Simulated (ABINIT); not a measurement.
Crystal: PtS.

```
CELL_PARAMETERS angstrom
0.00000 2.89541 2.89541
2.89541 0.00000 2.89541
2.89541 2.89541 0.00000
ATOMIC_POSITIONS crystal
Pt 0.00000 0.00000 0.00000
S 0.25000 0.25000 0.25000
```

The cell comes from a database or a generator and needn't be the stable form of this composition.

```yaml
Program: ABINIT 10.8.3 (patched build)
Task: single point
Functional: PBE
Potentials_or_basis: JTH PAW PBE v2.0
Cutoff: 544 eV
k_mesh: 8 × 8 × 8
Occupations: fermi-dirac, width 0.05 eV
Spin: no spin polarisation
```

On this cell: pressure -13.6 GPa; largest force zero by symmetry; band gap on the k mesh none (metal or under the smearing width).

The same run follows on a disturbed copy (atoms moved at random, drawn with an rms of 0.05 Å):

```
Pt S
1.0
     0.00000    2.89541    2.89541
     2.89541    0.00000    2.89541
     2.89541    2.89541    0.00000
Pt S
1 1
Direct
  0.00257 0.99967 0.00152
  0.24238 0.24170 0.26665
```

Problem. What does the disturbed cell give?

Solution. The energy (extrapolated to zero smearing) moves by +1.2 meV/atom; pressure -13.5 GPa; largest force 0.069 eV/Å; band gap on the k mesh none (metal or under the smearing width).

Forces on the atoms (eV/Å):
```
Pt   0.025  0.019 -0.061
S   -0.025 -0.019  0.061
```

Stress tensor (GPa, compression positive):
```
-13.46  -0.24   0.05
 -0.24 -13.46   0.09
  0.05   0.09 -13.44
```

Time and hardware: of two timed runs behind this (PBE single point; inputs of 2 atoms), the shorter took 27 s of wall time and the longer 3.4 min, on one thread of Arm Neoverse V1. Launch command: `abinit run.abi > log 2>&1`. The hosts were shared, so the times are rough.
